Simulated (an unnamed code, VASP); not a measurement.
## As (linear As chain): VASP beside the unnamed code

One calculation is typed for both programs; each brings its own data sets. How far apart do they land? The cell is taken from a series of runs on this material, whose earlier steps may have relaxed, scaled, displaced or heated it; both programs get it as it stands.

Method: plane waves, with VASP 6.6.1 beside it; PBE, in the unnamed code.

## (1) Set-up

The cell holds 1 atom: 1 As. Cell: a = 7.500 Å, b = 7.500 Å, c = 3.025 Å, α = 90.0°, β = 90.0°, γ = 90.0°. Vacuum lies along a and b. The structure's axis is c.

Coordinates:

```
As
1.0
     7.50000    0.00000    0.00000
     0.00000    7.50000    0.00000
     0.00000    0.00000    3.02518
As
1
Direct
  0.50000 0.50000 0.00000
```

## (2) VASP: single point, PBE

A single point takes one fixed geometry, so differences don't come from the geometry; what else differs is listed under the comparison.

Lines of VASP's logs that name or quote its potential files are left out.

INCAR

```
SYSTEM = As
PREC = Accurate
ENCUT = 500
EDIFF = 1E-06
NELM = 200
ISMEAR = -1
SIGMA = 0.05
LREAL = .FALSE.
ALGO = Normal
GGA = PE
NBANDS = 9
ISPIN = 2
MAGMOM = -0
LORBIT = 11
LWAVE = .FALSE.
LCHARG = .FALSE.
ISIF = 2
LASPH = .TRUE.
GGA_COMPAT = .FALSE.
```

POSCAR

```
As
1.0
    7.5000000000      0.0000000000      0.0000000000
    0.0000000000      7.5000000000      0.0000000000
    0.0000000000      0.0000000000      3.0251804630
As
1
Direct
    0.5000000000      0.5000000000      0.0000000000
```

KPOINTS

```
Automatic mesh
0
Gamma
1 1 27
0 0 0
```

Potentials, in the order of the species: As (PBE family, release 64).

Run with:

```
$ mpirun -np 1 vasp_std
```

Numbers of over 12 decimals in the logs are rounded to 6 here.

Log:

```text
[banner, memory and clock lines left out]
running    1 mpi-ranks, on    1 nodes
 distrk:  each k-point on    1 cores,    1 groups
 distr:  one band on    1 cores,    1 groups

 POSCAR found type information on POSCAR As
 POSCAR found :  1 types and       1 ions
 LDA part: xc-table for (Slater+PW92), standard interpolation
 POSCAR, INCAR and KPOINTS ok, starting setup
 FFT: planning ... GRIDC
 FFT: planning ... GRID_SOFT
 FFT: planning ... GRID
 WAVECAR not read
 entering main loop
       N       E                     dE             d eps       ncg     rms          rms(c)
DAV:   1     0.204734867639E+02    0.20473E+02   -0.11823E+03   504   0.283E+02
DAV:   2    -0.863725251374E+00   -0.21337E+02   -0.19448E+02   706   0.536E+01
DAV:   3    -0.240837950548E+01   -0.15447E+01   -0.14997E+01   616   0.177E+01
DAV:   4    -0.242409427165E+01   -0.15715E-01   -0.15690E-01   592   0.214E+00
DAV:   5    -0.242422456075E+01   -0.13029E-03   -0.13029E-03   702   0.190E-01    0.581E-01
DAV:   6    -0.242081481496E+01    0.34097E-02   -0.52812E-03   588   0.313E-01    0.323E-01
DAV:   7    -0.242035996262E+01    0.45485E-03   -0.83170E-03   553   0.401E-01    0.728E-02
DAV:   8    -0.242061614536E+01   -0.25618E-03   -0.39969E-04   512   0.949E-02    0.834E-03
DAV:   9    -0.242064424049E+01   -0.28095E-04   -0.11424E-05   523   0.147E-02    0.607E-03
DAV:  10    -0.242067338333E+01   -0.29143E-04   -0.35453E-06   508   0.901E-03    0.411E-03
DAV:  11    -0.242068346004E+01   -0.10077E-04   -0.19621E-06   556   0.609E-03    0.160E-03
DAV:  12    -0.242068703854E+01   -0.35785E-05   -0.80624E-07   508   0.325E-03    0.132E-03
DAV:  13    -0.242069040094E+01   -0.33624E-05   -0.46468E-07   508   0.258E-03    0.334E-04
DAV:  14    -0.242069077571E+01   -0.37477E-06   -0.18672E-08   499   0.626E-04
   1 F= -.24206908E+01 E0= -.24139489E+01  d E =-.134838E-01  mag=    -0.0000
```

Parts of OUTCAR (step 2):

```text
ion  position               nearest neighbor table
   1  0.500  0.500  0.000-

  LATTYP: Found a simple tetragonal cell.
 ALAT       =     7.5000000000
 C/A-ratio  =     0.4033573951

 Subroutine GETGRP returns: Found 16 space group operations
 (whereof 16 operations were pure point group operations)

The static configuration has the point symmetry D_4h.

 Found     14 irreducible k-points:

   k-points           NKPTS =     14   k-points in BZ     NKDIM =     14   number of bands    NBANDS=      9

   dimension x,y,z NGX =    56 NGY =   56 NGZ =   24
   dimension x,y,z NGXF=   112 NGYF=  112 NGZF=   48

   ENCUT  =  500.0 eV  36.75 Ry    6.06 a.u.  13.67 13.67  5.52*2*pi/ulx,y,z

   NELECT =       5.0000    total number of electrons

 k-points in reciprocal lattice and weights: Automatic mesh
   0.00000000  0.00000000  0.00000000       0.037
   0.00000000  0.00000000  0.03703704       0.074
   0.00000000  0.00000000  0.07407407       0.074
   0.00000000  0.00000000  0.11111111       0.074
   0.00000000  0.00000000  0.14814815       0.074
   0.00000000  0.00000000  0.18518519       0.074
   0.00000000  0.00000000  0.22222222       0.074
   0.00000000  0.00000000  0.25925926       0.074
   0.00000000  0.00000000  0.29629630       0.074
[...]
0.00000000  0.00000000  0.44444444       0.074
   0.00000000  0.00000000  0.48148148       0.074

 average (electrostatic) potential at core
       1 -58.9585

 E-fermi :  -4.0940

 spin component 1
 k-point     1 :       0.0000    0.0000    0.0000
  band No.  band energies     occupation
      1     -14.3705      1.00000
      2      -4.8970      1.00000
      3      -4.8970      1.00000
      4      -0.0562      0.00000
      5       0.4908      0.00000
      6       1.6399      0.00000
      7       3.0126      0.00000
      8       3.1471      0.00000
    ...

 k-point     2 :       0.0000    0.0000    0.0370
  band No.  band energies     occupation
      1     -14.3531      1.00000
      2      -4.8798      1.00000
      3      -4.8798      1.00000
      4      -0.0423      0.00000
      5       0.3158      0.00000
      6       1.6622      0.00000
      7       3.0345      0.00000
      8       3.1670      0.00000
    ...

 k-point     3 :       0.0000    0.0000    0.0741
  band No.  band energies     occupation
      1     -14.3012      1.00000
      2      -4.8282      1.00000
      3      -4.8282      1.00000
      4      -0.2219      0.00000
      5       0.0764      0.00000
      6       1.7291      0.00000
      7       3.1003      0.00000
      8       3.2264      0.00000
    ...

 k-point     4 :       0.0000    0.0000    0.1111
  band No.  band energies     occupation
      1     -14.2155      1.00000
      2      -4.7433      1.00000
      3      -4.7433      1.00000
      4      -0.8675      0.00000
      5       0.1673      0.00000
      6       1.8406      0.00000
      7       3.2099      0.00000
      8       3.3239      0.00000
    ...

 k-point     5 :       0.0000    0.0000    0.1481
  band No.  band energies     occupation
      1     -14.0974      1.00000
      2      -4.6265      0.99998
      3      -4.6265      0.99998
      4      -1.6152      0.00000
      5       0.3204      0.00000
      6       1.9967      0.00000
      7       3.3632      0.00000
      8       3.4566      0.00000
    ...

 k-point     6 :       0.0000    0.0000    0.1852
  band No.  band energies     occupation
      1     -13.9490      1.00000
      2      -4.4804      0.99956
      3      -4.4804      0.99956
      4      -2.3914      0.00000
      5       0.5204      0.00000
      6       2.1972      0.00000
      7       3.5598      0.00000
      8       3.6186      0.00000
    ...

  Total        0.1319240      0.1319240     -6.4628867      0.0000000      0.0000000     -0.0000000
  in kB        1.2421115      1.2421115    -60.8503821      0.0000000      0.0000000     -0.0000000
  external PRESSURE =     -19.4553864 kB  Pullay stress =       0.0000000 kB

  energy-cutoff  :      500.00
  volume of cell :      170.17
      direct lattice vectors                 reciprocal lattice vectors
     7.500000000  0.000000000  0.000000000     0.133333333  0.000000000  0.000000000
     0.000000000  7.500000000  0.000000000     0.000000000  0.133333333  0.000000000
     0.000000000  0.000000000  3.025180463     0.000000000  0.000000000  0.330558792

 POSITION                                       TOTAL-FORCE (eV/Angst)
 -----------------------------------------------------------------------------------
      3.75000      3.75000      0.00000         0.000000      0.000000      0.000000
 -----------------------------------------------------------------------------------
    total drift:                                0.000000     -0.000000      0.000000

  FREE ENERGIE OF THE ION-ELECTRON SYSTEM (eV)
  ---------------------------------------------------
  free  energy   TOTEN  =        -2.4206907757 eV

  energy  without entropy=       -2.4072069570  energy(sigma->0) =       -2.41394887

 total charge
# of ion       s       p       d       tot
------------------------------------------
    1        1.324   1.170   0.005   2.499

 magnetization (x)
# of ion       s       p       d       tot
------------------------------------------
    1       -0.000   0.000  -0.000  -0.000

[... 3 further parts left out ...]
```

This run allows spin, but its moments start at zero, where symmetry between the spins tends to hold them. Its electron count is odd, so without a moment it is a metal by construction.

## (3) the unnamed code: single point, PBE

The unnamed code runs on its default PAW (the set named soft_2) files.

The same cell, functional, mesh and smearing now go to the unnamed code, which takes its cutoff from its data sets.

input.yaml

```yaml
crystal:
  lattice:
    - [7.5, 0.0, 0.0]
    - [0.0, 7.5, 0.0]
    - [0.0, 0.0, 3.025180463]
  atoms:
    - { symbol: As, position: [0.5, 0.5, 0.0], spin: 0.3 }
magnetization:
  spin_polarized: true
kpoints:
  mp_grid: { grid: [1, 1, 27] }
scf:
  occupations: { method: fermi_dirac, width: 0.05 }
hamiltonian:
  xc: pbe
output:
  transmission:
    e_range: [-2, 2]
    de: 0.035
    kmesh: [1, 1]
    reduced_basis: true
    leads: [[0, 0]]
  stress: true
```

Run with:

```
$ dft run input.yaml --threads 4 --pin off --max-ram 8192MiB --backend cpu --events-out ev --progress --plain --runs-dir out
```

Log:

```text
Engine: dft, x86_64-unknown-linux-gnu
Pseudopotentials: kind: paw
Pseudopotential: As, paw, valence charge 15, recommended cutoff 420 eV (normal), As.paw
Functional definition: PBE
  parameter kappa = 0.804
  parameter beta = 0.066725
  exchange = pbe_x(kappa = kappa, mu = beta*pi^2/3)
  correlation = pbe_c(beta = beta)
Crystal: 1 atoms, lattice volume = 170.166 Å³
Basis set: ecut = 420 eV, 3339 PW (Γ)
Bands: 12, of which v1, the nominal top of the filled ones, is band 8 counted from 1 (7 counted from 0)
Symmetry: 16 space group operations
Space group: P4/mmm (ITA 123), of the structure as read, at distance tolerance 5.5e-5 Å
Magnetic group: BNS 123.339 (UNI 999), of the structure as read, at distance tolerance 5.5e-5 Å
k-points: 14 of 27
Non-local potential: As, projectors of the file, l = 0: 2, l = 1: 2, l = 2: 3, l = 3: 1
PAW form: soft (Blöchl's): semilocal exchange-correlation on the pseudo side does not see the compensation charge
PAW one-centre angular grid: As, 590 points (default); XC on 64 Gauss nodes
Initial density: superposition of atomic densities (neutral atoms: chi_scale 0, normalization atom)
Starting moments: Σ|m| = 0.3 μB on 1 of 1 site
Initial wavefunctions: pseudopotential atomic-orbital guess
Functional: x = pbe(κ = 0.804, μ = 0.219515), c = pbe(β = 0.066725)
iter 1 solved again at ethr=2.12e-4 eV; its pass at ethr=3.10e-3 eV (dr2=3.18e-2 eV) is discarded
SCF iter   1: F=—  HF=-4853.868256 eV  |F-HF|=—  |Δ(HF+E_count)|=         —  Δρ=8.80e-3 (↑8.80e-3 ↓8.37e-3)  dr2=3.35e-2  dr2_m=1.09e-1  M=0.083 μB ∫|m|=0.083 μB  β_m=0.30  ethr=2.12e-4  ⟨swp⟩=1.0  Hψ=2513  notcnv=0
preconditioner: auto → LDOS  [metal: Δε(μ)=0.092 eV  Ē_g=9.066 eV  σ=0.050 eV  W_gap=0.42  n_scr=12 (ndim 8)  ℏωp=6.4 eV  f_vac=0.685  D(μ)=1.70/eV (n_scr^D=8)]
spin=Collinear: LDOS preconditioning applied to the charge; magnetization (m = ρ↑ − ρ↓) channel mixes plain (no charge-response kernel on spin).
SCF iter   2: F=—  HF=-4853.872291 eV  |F-HF|=—  |Δ(HF+E_count)|=   4.03e-3  Δρ=6.20e-3 (↑6.20e-3 ↓5.94e-3)  dr2=1.98e-2  dr2_m=5.42e-2  M=0.074 μB ∫|m|=0.074 μB  β_m=0.30  ethr=2.12e-4  ⟨swp⟩=2.0  Hψ=406  notcnv=0
SCF iter   3: F=—  HF=-4853.873437 eV  |F-HF|=—  |Δ(HF+E_count)|=   1.15e-3  Δρ=4.24e-3 (↑4.11e-3 ↓4.24e-3)  dr2=8.15e-4  dr2_m=2.69e-2  M=0.065 μB ∫|m|=0.065 μB  β_m=0.30  ethr=1.32e-4  ⟨swp⟩=2.4  Hψ=546  notcnv=0
SCF iter   4: F=—  HF=-4853.876463 eV  |F-HF|=—  |Δ(HF+E_count)|=   3.03e-3  Δρ=2.95e-3 (↑2.92e-3 ↓2.95e-3)  dr2=3.20e-4  dr2_m=1.33e-2  M=0.060 μB ∫|m|=0.060 μB  β_m=0.30  ethr=5.43e-6  ⟨swp⟩=2.3  Hψ=606  notcnv=0
SCF iter   5: F=—  HF=-4853.878044 eV  |F-HF|=—  |Δ(HF+E_count)|=   1.58e-3  Δρ=2.09e-3 (↑2.09e-3 ↓2.03e-3)  dr2=3.71e-5  dr2_m=6.62e-3  M=0.055 μB ∫|m|=0.056 μB  β_m=0.30  ethr=2.13e-6  ⟨swp⟩=2.0  Hψ=584  notcnv=0
SCF iter   6: F=—  HF=-4853.878509 eV  |F-HF|=—  |Δ(HF+E_count)|=   4.65e-4  Δρ=1.46e-3 (↑1.44e-3 ↓1.46e-3)  dr2=5.56e-6  dr2_m=3.30e-3  M=0.052 μB ∫|m|=0.052 μB  β_m=0.30  ethr=2.48e-7  ⟨swp⟩=2.0  Hψ=548  notcnv=0
SCF iter   7: F=—  HF=-4853.878761 eV  |F-HF|=—  |Δ(HF+E_count)|=   2.53e-4  Δρ=1.03e-3 (↑1.02e-3 ↓1.03e-3)  dr2=1.83e-6  dr2_m=1.65e-3  M=0.048 μB ∫|m|=0.049 μB  β_m=0.30  ethr=3.70e-8  ⟨swp⟩=2.0  Hψ=478  notcnv=0
Mixer restart at iter 7: flushing history
spin-set hold released at iteration 7 (site moments contracting): the magnetisation degrees of freedom join the quasi-Newton model from the next iteration; the mixer history was flushed
SCF iter   8: F=—  HF=-4853.878899 eV  |F-HF|=—  |Δ(HF+E_count)|=   1.37e-4  Δρ=7.29e-4 (↑7.28e-4 ↓7.29e-4)  dr2=1.32e-6  dr2_m=8.27e-4  M=0.045 μB ∫|m|=0.045 μB  β_m=0.65  ethr=1.22e-8  ⟨swp⟩=2.1  Hψ=476  notcnv=0
SCF iter   9: F=—  HF=-4853.879098 eV  |F-HF|=—  |Δ(HF+E_count)|=   1.99e-4  Δρ=8.08e-5 (↑8.08e-5 ↓7.57e-5)  dr2=1.43e-7  dr2_m=9.53e-6  M=0.032 μB ∫|m|=0.033 μB  β_m=0.82  ethr=8.79e-9  ⟨swp⟩=2.5  Hψ=580  notcnv=0
SCF iter  10: F=—  HF=-4853.879127 eV  |F-HF|=—  |Δ(HF+E_count)|=   2.87e-5  Δρ=6.26e-5 (↑6.26e-5 ↓6.05e-5)  dr2=1.27e-7  dr2_m=5.90e-6  M=0.026 μB ∫|m|=0.027 μB  β_m=0.91  ethr=6.67e-10  ⟨swp⟩=7.0  Hψ=1833  notcnv=0
SCF iter  11: F=—  HF=-4853.879163 eV  |F-HF|=—  |Δ(HF+E_count)|=   3.65e-5  Δρ=3.70e-5 (↑3.70e-5 ↓3.67e-5)  dr2=2.04e-7  dr2_m=2.07e-6  M=0.016 μB ∫|m|=0.016 μB  β_m=0.91  ethr=8.47e-10  ⟨swp⟩=3.0  Hψ=640  notcnv=0
SCF iter  12: F=—  HF=-4853.879182 eV  |F-HF|=—  |Δ(HF+E_count)|=   1.87e-5  Δρ=9.85e-6 (↑8.07e-6 ↓9.85e-6)  dr2=2.66e-8  dr2_m=1.24e-7  M=0.004 μB ∫|m|=0.004 μB  β_m=0.95  ethr=6.67e-10  ⟨swp⟩=3.0  Hψ=1844  notcnv=0
SCF iter  13: F=—  HF=-4853.879183 eV  |F-HF|=—  |Δ(HF+E_count)|=   1.36e-6  Δρ=8.29e-7 (↑7.55e-7 ↓8.29e-7)  dr2=9.99e-9  dr2_m=4.96e-11  M=0.000 μB ∫|m|=0.000 μB  β_m=0.98  ethr=1.77e-10  ⟨swp⟩=6.3  Hψ=1594  notcnv=0
SCF iter  14: F=—  HF=-4853.879183 eV  |F-HF|=—  |Δ(HF+E_count)|=   1.59e-9  Δρ=1.95e-7 (↑1.95e-7 ↓1.13e-7)  dr2=1.88e-10  dr2_m=2.18e-11  M=-0.000 μB ∫|m|=0.000 μB  β_m=0.99  ethr=6.66e-11  ⟨swp⟩=4.2  Hψ=1172  notcnv=0
SCF iter  15: F=-4853.879183 eV  HF=-4853.879183 eV  |F-HF|=7.28e-12  |Δ(HF+E_count)|=  2.06e-10  Δρ=2.51e-8 (↑2.51e-8 ↓1.82e-8)  dr2=1.44e-12  dr2_m=4.65e-13  M=-0.000 μB ∫|m|=0.000 μB  ethr=1.25e-12  ⟨swp⟩=3.0  Hψ=727  notcnv=0
SCF 1 converged in 15 iterations: F = -4853.879183 eV  dr2 = 1.44e-12
  greatest PAW one-centre occupation: 0.999 electrons in one spin orbital (limit 2), on the As atom at site 0 (counted from 0), in its partial waves of l = 2
WARN: the starting moments were not kept: the SCF closed with an absolute magnetisation of 6.8e-6 μB, where they sum to 0.3 μB in size (1 site). That is at most 0.1 of that sum. Measured as dr2_m measures the in/out step, that magnetisation stands 5.6e-12 eV from none, at or under the dr2_threshold of 1.0e-7 eV: it is no larger than a step whose dr2_m would equal this threshold. The system may hold no moment; this SC [...]
transmission: 8 of 48 steps passed
transmission: 12 of 48 steps passed
[...]
transmission: 48 of 48 steps passed
SCF converged after 15 iterations
Magnetization: -0.0000 μB (7.5000 up, 7.5000 down)
Absolute magnetization: 0.0000 μB (∫|ρ↑−ρ↓|, with the PAW one-centre terms)
Spin contamination: 0.0000 ħ² per cell (⟨S²⟩ above its minimum at these occupations)
Per-site moments (μB) at R_I (Å): [(-3.966357439286727e-6, 1.247887)]
Free energy (F): -4853.879183 eV
Harris-Foulkes:  -4853.879183 eV  (|F-HF|=7.28e-12)
Internal energy: -4853.865692 eV  (E = F + TS)
E sigma→0 (E₀):  -4853.872438 eV
Entropy (-TS):   -0.013491 eV (-13.491 meV/atom)
Fermi energy:    -3.420387 eV
--- Per-component energies (eV) ---
  E_band       = -428.940522
  E_kinetic    = 97.562367
  E_local      = -3615.600276  (includes V_loc(G=0)·N_el)
  E_nonlocal   = -671.309038
  E_hartree    = 1800.368022
  E_xc         = -75.446967
  E_vxc        = -73.977300  (∫ρ·V_xc dr)
  E_paw        = -1834.100555  (= ΣΔE_a)
  E_vpaw       = 233.647697  (= ΣTr[D̂ρ^β])
  E_aug_tail   = 0.000007  (compensation charges beyond the density's cutoff)
  E_ewald      = -555.339253
  E_smearing   = -0.013491  (= −TS)
  E_closure    = -0.000000  (closes the sum)
  Σ components = -4853.879183   (vs F -4853.879183, Δ=0.00e0)
--- Stress (GPa, compression-positive) ---
        0.124985       0.000000       0.000000
        0.000000       0.124985       0.000000
        0.000000       0.000000      -6.084020
  P = ⅓ Tr σ = -1.9447 GPa (-19.447 kbar)
--- Band table (eV; the first three rows and the last of 28) ---
  k-point 0 ↑: bands = [... 4 lower, -39.0243, -13.6947, -4.2239, -4.2239, 0.6163, 1.1655, 2.3123, 3.6918]
  k-point 1 ↑: bands = [... 4 lower, -39.0243, -13.6773, -4.2066, -4.2066, 0.6301, 0.9906, 2.3347, 3.7138]
  k-point 2 ↑: bands = [... 4 lower, -39.0243, -13.6254, -4.1550, -4.1550, 0.4523, 0.7495, 2.4017, 3.7797]
  k-point 13 ↓: bands = [... 4 lower, -39.0236, -11.8310, -5.9902, -2.4346, -2.4346, 3.7228, 3.7228, 4.3857]
--- Transmission ---
  basis      : 497 plane waves across, 4 finite elements along
  points     : 1, standing for a mesh of 1 x 1
  filling    : by the input's occupations and mesh, since the crystals that have channels conduct as metals do. If one of these is a semiconductor, that mesh has misplaced its level
  energies   : 115 from -2.000000 to 1.990000 eV about the Fermi level, 0.035000 eV apart; the leads are filled to 0.000000 eV, and channels, transmission and decay are at -0.005000 eV
  crystal 0  : As1, at the sites [0, 0], period 3.0252 Å: whole cells are its period
    offset         : up to 0.0000 Å between an atom of the period and one for which it stands
    filled         : 16.0 meV over the level at which it is neutral
    channels       : 3.000000e0 up, 3.000000e0 down
    conductance    : 4.1323e14 S/m² at 300 K; may be off by some 0.0 % by where its bands' edges are placed, 0.0 % from the distance to neutral
```

Elapsed: 48 s, on 4 threads of AMD EPYC 7R43 (Zen 3), shared host.

## (4) Differences

Known differences besides the potentials themselves: the data sets hold 15 valence electrons in the unnamed code (on its default PAW (the set named soft_2) files) and 5 in VASP; the cutoff is 420 eV in the unnamed code and 500 eV in VASP. Total energies have different zeros and are not compared.

Both answers:

```csv
quantity,unnamed code,VASP,difference
pressure (GPa),-1.94,-1.95,0.00
```

## (5) Outcome

| Quantity | Value |
| --- | --- |
| difference in pressure (single point, PBE) | 8.6e-4 GPa |

In words: The difference in pressure is 8.6e-4 GPa (single point, PBE), within the 1 GPa picked in this series as the mark of a large difference. The data sets hold unlike numbers of valence electrons (15 in the unnamed code and 5 in VASP), so part of the differences may come from the potentials. How closely two codes agree says nothing of how well the functional describes the real material.

[Lines on the potential files, build, host, timing and source positions are cut from VASP's logs without a mark.]

[Logs are printed without paths, hosts, clocks, repeated set-up lines and the standing remarks that a program may print on its own settings, such as how far it seeks lower states.]

[Hosts, paths, dates, database ids (printed as entryN), source tags and the programs' standing remarks are cut or masked in the printed files.]

[VASP runs that did not converge can be left out without a line of their own.]
